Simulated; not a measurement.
An input:

```yaml
crystal:
  lattice:
    - [0.0, 3.7103688209, 3.7103688209]
    - [3.7103688209, 0.0, 3.7103688209]
    - [3.7103688209, 3.7103688209, 0.0]
  atoms:
    - { symbol: Na, position: [0.125, 0.125, 0.125] }
    - { symbol: Na, position: [0.875, 0.875, 0.875] }
hamiltonian:
  xc: r2scan
  pseudopotentials:
    kind: paw
    paw:
      Na: "pseudopotentials/Na.paw"
basis:
  ecutwfc: 500
  fft_grid_basis: typed
kpoints:
  mp_grid: { grid: [8, 8, 8], shift: [0, 0, 0] }
magnetization:
  spin_polarized: false
scf:
  occupations: { method: fermi_dirac, width: 0.1 }
  lower_state_search: "off"
output:
  stress: true
  write_density: true
  write_potential: true
  elf: true
  volumetric_format: npy
```

Output

```
Engine: dft, x86_64-unknown-linux-gnu
Pseudopotentials: kind: paw
Pseudopotential: Na, paw, valence charge 9, recommended cutoff 500 eV (meta_gga) 
Functional definition: r2SCAN
  parameter k0 = 0.174
  parameter k1 = 0.065
  parameter a1 = 4.9479
  exchange = r2scan_x(k0 = k0, k1 = k1, a1 = a1)
  correlation = r2scan_c
Crystal: 2 atoms, lattice volume = 102.160 Å³
Basis set: ecut = 500 eV, 2637 PW (Γ), exchange–correlation on 160×160×160 points (64 copies of the dense FFT grid, shifted against one another)
Bands: 13, of which v1, the nominal top of the filled ones, is band 9 counted from 1 (8 counted from 0)
Symmetry: 48 space group operations
Space group: Fd-3m (ITA 227), of the structure as read, at distance tolerance 4.7e-5 Å
k-points: 29 of 512
Non-local potential: Na, projectors of the file, l = 0: 3, l = 1: 2, l = 2: 1
PAW form: soft (Blöchl's): semilocal exchange-correlation on the pseudo side does not see the compensation charge
PAW frozen core: Na, regenerated for the run's functional (the file was generated under x = pbe(κ = 0.804, μ = 0.2195149727645171), c = pbe(β = 0.06672455060314922))
PAW one-centre angular grid: Na, 302 points (default); XC on 339 of its mesh's 2595 points in the sphere
Initial density: superposition of atomic densities (neutral atoms: chi_scale 0, normalization atom), corrected by the library's trained network
Initial wavefunctions: pseudopotential atomic-orbital guess
Functional: x = r2scan, c = r2scan; τ floored in thin density (d = 2e-4 eV/Å³)
SCF iter   1: F=-2976.456862 eV  HF=-2976.473088 eV  |F-HF|=1.62e-2  |Δ(HF+E_count)|=         —  Δρ=5.91e-3  dr2=1.56e-2  dr2_τ=2.21e-4  ethr=1.77e-3  ⟨swp⟩=4.1  Hψ=1944  notcnv=0
SCF iter   2: F=-2976.464667 eV  HF=-2976.464528 eV  |F-HF|=1.39e-4  |Δ(HF+E_count)|=   8.56e-3  Δρ=1.88e-3  dr2=1.88e-3  dr2_τ=5.30e-4  ethr=8.69e-5  ⟨swp⟩=2.0  Hψ=1102  notcnv=0
SCF iter   3: F=-2976.465385 eV  HF=-2976.465034 eV  |F-HF|=3.52e-4  |Δ(HF+E_count)|=   5.05e-4  Δρ=4.59e-4  dr2=1.75e-4  dr2_τ=2.87e-5  ethr=1.05e-5  ⟨swp⟩=2.0  Hψ=755  notcnv=0
SCF iter   4: F=-2976.465500 eV  HF=-2976.465424 eV  |F-HF|=7.67e-5  |Δ(HF+E_count)|=   3.90e-4  Δρ=1.23e-4  dr2=5.61e-5  dr2_τ=3.41e-7  ethr=9.72e-7  ⟨swp⟩=3.0  Hψ=711  notcnv=0
SCF iter   5: F=-2976.465561 eV  HF=-2976.465540 eV  |F-HF|=2.11e-5  |Δ(HF+E_count)|=   1.16e-4  Δρ=6.44e-5  dr2=1.47e-5  dr2_τ=8.11e-8  ethr=3.12e-7  ⟨swp⟩=2.0  Hψ=421  notcnv=0
SCF iter   6: F=-2976.465582 eV  HF=-2976.465577 eV  |F-HF|=4.70e-6  |Δ(HF+E_count)|=   3.75e-5  Δρ=2.44e-5  dr2=7.55e-7  dr2_τ=2.90e-8  ethr=8.17e-8  ⟨swp⟩=3.6  Hψ=625  notcnv=0
SCF iter   7: F=-2976.465584 eV  HF=-2976.465583 eV  |F-HF|=5.63e-7  |Δ(HF+E_count)|=   6.18e-6  Δρ=6.71e-6  dr2=6.06e-8  dr2_τ=3.69e-10  ethr=5.56e-10  ⟨swp⟩=6.9  Hψ=2697  notcnv=0
SCF 1 converged in 7 iterations: F = -2976.465584 eV  dr2 = 6.06e-8
SCF converged after 7 iterations
Free energy (F): -2976.465584 eV
Harris-Foulkes:  -2976.465583 eV  (|F-HF|=5.63e-7)
Internal energy: -2976.434031 eV  (E = F + TS)
E sigma→0 (E₀):  -2976.449807 eV
Entropy (-TS):   -0.031553 eV (-15.776 meV/atom)
Fermi energy:    0.570897 eV
--- Per-component energies (eV) ---
  E_band       = -534.062556
  E_kinetic    = 239.711466
  E_local      = -3187.292065  (includes V_loc(G=0)·N_el)
  E_nonlocal   = 231.823131
  E_hartree    = 1192.339768
  E_xc         = -70.723823
  E_vxc        = -106.702982  (∫ρ·V_xc dr)
  E_paw        = -535.557762  (= ΣΔE_a)
  E_vpaw       = -106.049555  (= ΣTr[D̂ρ^β])
  E_aug_tail   = -0.000002  (compensation charges beyond the density's cutoff)
  E_vtau       = 9.776067  (kinetic-family band-sum trace: ∫τ·v_τ [+ j·A + Jᵃ·Aᵃ] dr)
  E_ewald      = -846.682210
  E_core_change = -0.052535  (= ΣΔE_core)
  E_smearing   = -0.031553  (= −TS)
  E_closure    = -0.000000  (closes the sum)
  Σ components = -2976.465584   (vs F -2976.465584, Δ=0.00e0)
--- Stress (GPa, compression-positive) ---
        0.213949       0.000000       0.000000
        0.000000       0.213949      -0.000000
       -0.000000      -0.000000       0.213949
  P = ⅓ Tr σ = 0.2139 GPa (2.139 kbar)
--- Band table (eV; the first three rows and the last of 29) ---
  k-point 0: bands = ["-55.5054", "-55.4962", "-25.9316", "-25.9316", "-25.9316", "-25.8913", "-25.8913", "-25.8913", "-2.3093", "5.7679", "5.7679", "5.7679", "6.1159"]
  k-point 1: bands = ["-55.5051", "-55.4965", "-25.9323", "-25.9323", "-25.9315", "-25.8916", "-25.8906", "-25.8906", "-2.1665", "4.3316", "5.3642", "5.3642", "6.6106"]
  k-point 2: bands = ["-55.5044", "-55.4972", "-25.9340", "-25.9340", "-25.9313", "-25.8923", "-25.8891", "-25.8891", "-1.7399", "2.6776", "5.0545", "5.0545", "6.5564"]
  k-point 28: bands = ["-55.5008", "-55.5008", "-25.9408", "-25.9408", "-25.9119", "-25.9119", "-25.8829", "-25.8829", "1.2155", "1.2155", "1.6398", "1.6398", "6.9011"]
```

Launched by

```sh
dft run input.yaml --threads 1 --pin off --max-ram 3584MiB --backend cpu --events-out ev --progress --plain --runs-dir out
```

On 1 thread of Intel(R) Xeon(R) Platinum 8259CL CPU @ 2.50GHz (Skylake/Cascade Lake) (shared host) this took about 7.9 s of wall time and 7.9 s of CPU time.
